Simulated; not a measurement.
Input

```yaml
crystal:
  lattice:
    - [3.8200950147, 0.0, 0.0]
    - [-1.9100475073, 3.3082993276, 0.0]
    - [0.0, 0.0, 2.3134350064]
  atoms:
    - { symbol: Ni, position: [1.0, 1.0, 0.0], spin: 0.623 }
    - { symbol: Ni, position: [0.3333333333, 0.6666666667, 0.5], spin: 0.671 }
    - { symbol: Ni, position: [0.6666666667, 0.3333333333, 0.5], spin: 0.671 }
hamiltonian:
  xc: pbesol
  pseudopotentials:
    kind: paw
    paw:
      Ni: "pseudopotentials/Ni.paw"
basis:
  ecutwfc: 420
  fft_grid_basis: typed
kpoints:
  mp_grid: { grid: [10, 10, 15], shift: [0, 0, 0] }
magnetization:
  spin_polarized: true
scf:
  occupations: { method: fermi_dirac, width: 0.05 }
  lower_state_search: "off"
output:
  stress: true
```

Terminal output

```
Warning: the record states the generating functional pbe (its physics header spells it `PBE`), which answers neither for hamiltonian.xc's functional nor for the pbesol family's — results may be inconsistent (PPs are generated against a specific XC)
Engine: dft, x86_64-unknown-linux-gnu
Pseudopotentials: kind: paw
Pseudopotential: Ni, paw, valence charge 18, recommended cutoff 420 eV (normal) 
Functional definition: PBEsol
  exchange = pbesol_x
  correlation = pbesol_c
Crystal: 3 atoms, lattice volume = 29.237 Å³
Basis set: ecut = 420 eV, 583 PW (Γ)
Bands: 34, of which v1, the nominal top of the filled ones, is band 27 counted from 1 (26 counted from 0)
Symmetry: 24 space group operations
Space group: P6/mmm (ITA 191), of the structure as read, at distance tolerance 3.1e-5 Å
Magnetic group: BNS 191.233 (UNI 1463), of the structure as read, at distance tolerance 3.1e-5 Å
k-points: 112 of 1500
Non-local potential: Ni, projectors of the file, l = 0: 3, l = 1: 2, l = 2: 3, l = 3: 1
PAW form: soft (Blöchl's): semilocal exchange-correlation on the pseudo side does not see the compensation charge
PAW frozen core: Ni, regenerated for the run's functional, and the local potential with it (the file was generated under x = pbe(κ = 0.804, μ = 0.2195149727645171), c = pbe(β = 0.06672455060314922))
PAW one-centre angular grid: Ni, 590 points (default); XC on 64 Gauss nodes
Initial density: superposition of atomic densities (chi_scale 0.1, normalization cell)
Starting moments: Σ|m| = 1.965 μB on 3 of 3 sites
Initial wavefunctions: pseudopotential atomic-orbital guess
Functional: x = pbesol(κ = 0.804, μ = 0.12345679012345678), c = pbesol(β = 0.046)
iter 1 solved again at ethr=3.55e-4 eV; its pass at ethr=3.10e-3 eV (dr2=1.92e-1 eV) is discarded
SCF iter   1: F=—  HF=-17414.344242 eV  |F-HF|=—  |Δ(HF+E_count)|=         —  Δρ=2.97e-2 (↑1.04e-2 ↓2.97e-2)  dr2=1.92e-1  dr2_m=4.59e-2  M=1.733 μB ∫|m|=1.788 μB  β_m=0.30  ethr=3.55e-4  ⟨swp⟩=1.2  Hψ=34898  notcnv=0
SCF iter   2: F=—  HF=-17414.355804 eV  |F-HF|=—  |Δ(HF+E_count)|=   1.16e-2  Δρ=3.60e-2 (↑1.67e-2 ↓3.60e-2)  dr2=5.14e-1  dr2_m=3.88e-2  M=1.640 μB ∫|m|=1.720 μB  β_m=0.30  ethr=3.55e-4  ⟨swp⟩=2.3  Hψ=11466  notcnv=0
SCF iter   3: F=—  HF=-17414.361183 eV  |F-HF|=—  |Δ(HF+E_count)|=   5.38e-3  Δρ=3.22e-2 (↑1.46e-2 ↓3.22e-2)  dr2=4.10e-1  dr2_m=5.02e-2  M=1.721 μB ∫|m|=1.820 μB  β_m=0.30  ethr=3.55e-4  ⟨swp⟩=2.3  Hψ=10045  notcnv=0  defer=84
SCF iter   4: F=—  HF=-17414.357274 eV  |F-HF|=—  |Δ(HF+E_count)|=   3.91e-3  Δρ=8.35e-3 (↑6.14e-3 ↓8.35e-3)  dr2=1.16e-2  dr2_m=6.32e-3  M=1.687 μB ∫|m|=1.801 μB  β_m=0.30  ethr=3.55e-4  ⟨swp⟩=2.0  Hψ=9744  notcnv=0  defer=245
SCF iter   5: F=—  HF=-17414.369281 eV  |F-HF|=—  |Δ(HF+E_count)|=   1.20e-2  Δρ=5.24e-3 (↑5.24e-3 ↓2.99e-3)  dr2=3.67e-3  dr2_m=3.43e-3  M=1.685 μB ∫|m|=1.812 μB  β_m=0.30  ethr=2.15e-5  ⟨swp⟩=2.0  Hψ=13693  notcnv=0  defer=250
SCF iter   6: F=—  HF=-17414.371280 eV  |F-HF|=—  |Δ(HF+E_count)|=   2.00e-3  Δρ=4.14e-3 (↑4.14e-3 ↓3.01e-3)  dr2=8.62e-4  dr2_m=3.18e-3  M=1.694 μB ∫|m|=1.831 μB  β_m=1.00  ethr=6.79e-6  ⟨swp⟩=1.0  Hψ=7448  notcnv=0  defer=250
SCF iter   7: F=—  HF=-17414.372107 eV  |F-HF|=—  |Δ(HF+E_count)|=   8.27e-4  Δρ=2.02e-3 (↑2.02e-3 ↓9.42e-4)  dr2=8.78e-4  dr2_m=3.84e-4  M=1.694 μB ∫|m|=1.855 μB  β_m=1.00  ethr=1.60e-6  ⟨swp⟩=2.0  Hψ=12875  notcnv=0  defer=250
SCF iter   8: F=—  HF=-17414.372598 eV  |F-HF|=—  |Δ(HF+E_count)|=   4.91e-4  Δρ=1.04e-3 (↑1.04e-3 ↓7.89e-4)  dr2=1.02e-4  dr2_m=1.38e-4  M=1.700 μB ∫|m|=1.867 μB  β_m=1.00  ethr=1.60e-6  ⟨swp⟩=1.1  Hψ=7499  notcnv=0  defer=250
SCF iter   9: F=—  HF=-17414.373016 eV  |F-HF|=—  |Δ(HF+E_count)|=   4.18e-4  Δρ=6.73e-4 (↑6.73e-4 ↓6.28e-4)  dr2=2.27e-5  dr2_m=1.05e-4  M=1.708 μB ∫|m|=1.878 μB  β_m=1.00  ethr=1.89e-7  ⟨swp⟩=2.0  Hψ=10934  notcnv=0  defer=250
SCF iter  10: F=—  HF=-17414.373286 eV  |F-HF|=—  |Δ(HF+E_count)|=   2.70e-4  Δρ=5.35e-4 (↑5.35e-4 ↓4.52e-4)  dr2=1.50e-5  dr2_m=5.99e-5  M=1.714 μB ∫|m|=1.886 μB  β_m=1.00  ethr=4.21e-8  ⟨swp⟩=2.0  Hψ=9755  notcnv=0  defer=250
SCF iter  11: F=—  HF=-17414.373514 eV  |F-HF|=—  |Δ(HF+E_count)|=   2.28e-4  Δρ=4.50e-4 (↑4.50e-4 ↓3.77e-4)  dr2=1.88e-5  dr2_m=3.97e-5  M=1.720 μB ∫|m|=1.893 μB  β_m=0.30  ethr=2.77e-8  ⟨swp⟩=2.1  Hψ=11443  notcnv=0  defer=250
Mixer restart at iter 11: flushing history
spin-set hold released at iteration 11 (site moments contracting): the magnetisation degrees of freedom join the quasi-Newton model from the next iteration; the mixer history was flushed
SCF iter  12: F=—  HF=-17414.373784 eV  |F-HF|=—  |Δ(HF+E_count)|=   2.70e-4  Δρ=1.36e-3 (↑5.20e-4 ↓1.36e-3)  dr2=5.53e-4  dr2_m=1.34e-4  M=1.722 μB ∫|m|=1.896 μB  β_m=0.59  ethr=2.77e-8  ⟨swp⟩=2.0  Hψ=13501  notcnv=0  defer=250
SCF iter  13: F=—  HF=-17414.376272 eV  |F-HF|=—  |Δ(HF+E_count)|=   2.49e-3  Δρ=1.16e-2 (↑4.15e-3 ↓1.16e-2)  dr2=5.89e-2  dr2_m=4.60e-3  M=1.744 μB ∫|m|=1.920 μB  β_m=0.06  ethr=2.77e-8  ⟨swp⟩=3.0  Hψ=17545  notcnv=0  defer=250  recentre
SCF iter  14: F=—  HF=-17414.373920 eV  |F-HF|=—  |Δ(HF+E_count)|=   2.35e-3  Δρ=6.84e-4 (↑6.61e-4 ↓6.84e-4)  dr2=6.12e-6  dr2_m=1.18e-4  M=1.728 μB ∫|m|=1.903 μB  β_m=0.07  ethr=2.77e-8  ⟨swp⟩=3.0  Hψ=17204  notcnv=0  defer=250
SCF iter  15: F=—  HF=-17414.374008 eV  |F-HF|=—  |Δ(HF+E_count)|=   8.78e-5  Δρ=4.56e-4 (↑3.92e-4 ↓4.56e-4)  dr2=3.74e-6  dr2_m=4.70e-5  M=1.735 μB ∫|m|=1.912 μB  β_m=0.19  ethr=1.13e-8  ⟨swp⟩=2.0  Hψ=11885  notcnv=0  defer=250
SCF iter  16: F=—  HF=-17414.374121 eV  |F-HF|=—  |Δ(HF+E_count)|=   1.13e-4  Δρ=2.29e-4 (↑7.17e-5 ↓2.29e-4)  dr2=5.63e-6  dr2_m=4.74e-6  M=1.751 μB ∫|m|=1.933 μB  β_m=0.37  ethr=6.92e-9  ⟨swp⟩=2.6  Hψ=14389  notcnv=0  defer=250
SCF iter  17: F=—  HF=-17414.374121 eV  |F-HF|=—  |Δ(HF+E_count)|=   1.30e-7  Δρ=2.27e-4 (↑1.90e-5 ↓2.27e-4)  dr2=1.11e-5  dr2_m=3.84e-6  M=1.751 μB ∫|m|=1.932 μB  β_m=0.61  ethr=6.92e-9  ⟨swp⟩=1.0  Hψ=7374  notcnv=0  defer=250
SCF iter  18: F=—  HF=-17414.374121 eV  |F-HF|=—  |Δ(HF+E_count)|=   5.99e-7  Δρ=2.30e-4 (↑6.05e-5 ↓2.30e-4)  dr2=1.85e-5  dr2_m=2.69e-6  M=1.751 μB ∫|m|=1.933 μB  β_m=0.67  ethr=6.92e-9  ⟨swp⟩=1.3  Hψ=7777  notcnv=0  defer=250
SCF iter  19: F=—  HF=-17414.374121 eV  |F-HF|=—  |Δ(HF+E_count)|=   2.84e-7  Δρ=1.24e-4 (↑3.66e-5 ↓1.24e-4)  dr2=5.34e-6  dr2_m=5.90e-7  M=1.751 μB ∫|m|=1.933 μB  β_m=0.49  ethr=6.92e-9  ⟨swp⟩=2.0  Hψ=10247  notcnv=0  defer=250
iter 20 did not close the SCF: its close was put off for a magnetic moment that had not settled (scf_convergence_deferred on its scf_iter line)
SCF iter  20: F=-17414.374121 eV  HF=-17414.374121 eV  |F-HF|=3.04e-8  |Δ(HF+E_count)|=   4.58e-7  Δρ=1.20e-5 (↑3.86e-6 ↓1.20e-5)  dr2=3.44e-8  dr2_m=1.25e-8  M=1.751 μB ∫|m|=1.933 μB  β_m=0.70  ethr=1.85e-10  ⟨swp⟩=3.6  Hψ=31061  notcnv=0
SCF iter  21: F=-17414.374121 eV  HF=-17414.374121 eV  |F-HF|=4.09e-8  |Δ(HF+E_count)|=   3.44e-9  Δρ=1.20e-5 (↑2.00e-6 ↓1.20e-5)  dr2=4.33e-8  dr2_m=7.87e-9  M=1.751 μB ∫|m|=1.933 μB  ethr=6.36e-11  ⟨swp⟩=2.0  Hψ=20182  notcnv=0
SCF 1 converged in 21 iterations: F = -17414.374121 eV  dr2 = 4.33e-8
SCF converged after 21 iterations
Magnetization: 1.7514 μB (27.8757 up, 26.1243 down)
Absolute magnetization: 1.9349 μB (∫|ρ↑−ρ↓|, with the PAW one-centre terms)
Spin contamination: 0.0126 ħ² per cell (⟨S²⟩ above its minimum at these occupations)
Per-site moments (μB) at R_I (Å): [(0.5945939816949192, 0.9542919401400001), (0.6208891245918768, 0.9097823150900671), (0.6208891245918768, 0.9097823150900671)]
Free energy (F): -17414.374121 eV
Harris-Foulkes:  -17414.374121 eV  (|F-HF|=4.09e-8)
Internal energy: -17414.328777 eV  (E = F + TS)
E sigma→0 (E₀):  -17414.351449 eV
Entropy (-TS):   -0.045343 eV (-15.114 meV/atom)
Fermi energy:    20.633417 eV
--- Per-component energies (eV) ---
  E_band       = -727.618466
  E_kinetic    = 855.240811
  E_local      = -9789.789498  (includes V_loc(G=0)·N_el)
  E_nonlocal   = 1908.470816
  E_hartree    = 4098.311537
  E_xc         = -256.867789
  E_vxc        = -332.553901  (∫ρ·V_xc dr)
  E_paw        = -4782.482294  (= ΣΔE_a)
  E_vpaw       = -1565.611143  (= ΣTr[D̂ρ^β])
  E_aug_tail   = 0.001427  (compensation charges beyond the density's cutoff)
  E_ewald      = -9447.805653
  E_core_change = 0.591867  (= ΣΔE_core)
  E_smearing   = -0.045343  (= −TS)
  E_closure    = 0.000000  (closes the sum)
  Σ components = -17414.374121   (vs F -17414.374121, Δ=0.00e0)
--- Stress (GPa, compression-positive) ---
       22.597907       0.000000       0.000000
        0.000000      22.597907       0.000000
        0.000000       0.000000      21.499825
  P = ⅓ Tr σ = 22.2319 GPa (222.319 kbar)
```

Timing: the PBEsol equation of state behind this (3 atoms in its input) needed 7.6 s on 2 threads (processor not recorded). The program was a development build.
